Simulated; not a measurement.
**Structure optimisation: copper, beta-Sn type**

All numbers below come from DFT, PBEsol, plane waves (420 eV) with PAW, scalar-relativistic. (PAW data from PBE, frozen cores regenerated.)

k-point mesh 14×14×10, Fermi-Dirac smearing 0.1 eV, no spin polarisation. Cell and atoms relax.

Starting structure:

```
Cu
1.0
    -2.24770    2.24770    1.22725
     2.24770   -2.24770    1.22725
     2.24770    2.24770   -1.22725
Cu
2
Direct
  0.00000 0.00000 0.00000
  0.75000 0.25000 0.50000
```

Q: The pressure at the start is 0.6 GPa. By how much does the volume change?

A: From 12.40 to 11.33 Å³ per atom, -8.6 %. The final cell has a = 2.521 Å, c = 4.118 Å (c/a = 1.634).

The cell has left the beta-Sn structure type; it ends in P6_3/mmc.

Q: How much energy does the relaxation gain?

A: 365.6 meV per atom.

The k-point mesh keeps fewer symmetry operations than the starting structure has, so the cell can leave it.

The PBEsol relaxation behind this (2 atoms in its input) needed 96 s of wall time on 2 threads of AMD EPYC 9R45 (Zen 5). The host was shared with other jobs. The program was a development build.
